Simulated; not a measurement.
The elements of this relaxed trial crystal are hidden behind letters.

```
lattice vectors (Å)
   1.4231   -2.5786    0.0000
   1.4231    2.5786    0.0000
   0.0000    0.0000    7.0267
fractional positions
X 0.0000 0.5000 0.3364
X 0.5000 0.0000 0.6636
Z 0.0000 0.0000 0.0000
```

Computed with DFT PBE, scalar-relativistic, plane waves, PAW. Settings of the last relaxation (3-atom cell): 420 eV, 18×18×8 k points, Gaussian smearing of 0.10 eV, no spin polarisation.

| Property | Result |
| --- | --- |
| Space group | C222 (No. 21) |
| Conventional cell | a = 2.846 Å, b = 5.157 Å, c = 7.027 Å |
| Volume per atom | 17.19 Å³ |
| Density | 3.95 g/cm³ |
| Energy over the elements | −0.06 eV/atom |
| Gap on the 18×18×8 mesh of the 3-atom cell | 0 eV (a metal) |

Energies are uncorrected and count from the elements' standard states at the same level.

Question: X is a d-block element of period 4 and Z is a p-block element of period 3. Which elements are they?

Answer: X = Ti, Z = Al, so the formula is Ti2Al. Density times volume gives a mean mass of 3.95 × 17.19/1.6605 = 40.9 u per atom, and this set has 40.9 u. Among the elements that the hints allow, noble gases aside, only these give it. Ti is surrounded by 8 Ti at 2.70–2.95 Å, 2 Al at 2.79 Å, 2 Al at 3.44 Å and 2 Ti at 3.45 Å; Al has 4 Ti at 2.79 Å, 6 Al at 2.85–2.95 Å and 4 Ti at 3.44 Å.

A later test with randomly moved atoms led to a structure 110 meV/atom lower, so this end is a saddle point or a shallow minimum.

Wall-clock times with 3 atoms in the input, where recorded: PBE single point (2 runs), 2.5 to 26 s each; PBE cell relaxation (2 runs), 58 s to 2.7 min each. They ran on one thread of Intel Xeon Platinum 8259CL (Skylake/Cascade Lake). The times give a sense of scale, and aren't a controlled comparison. The hosts were shared with other jobs. The program was a development build.
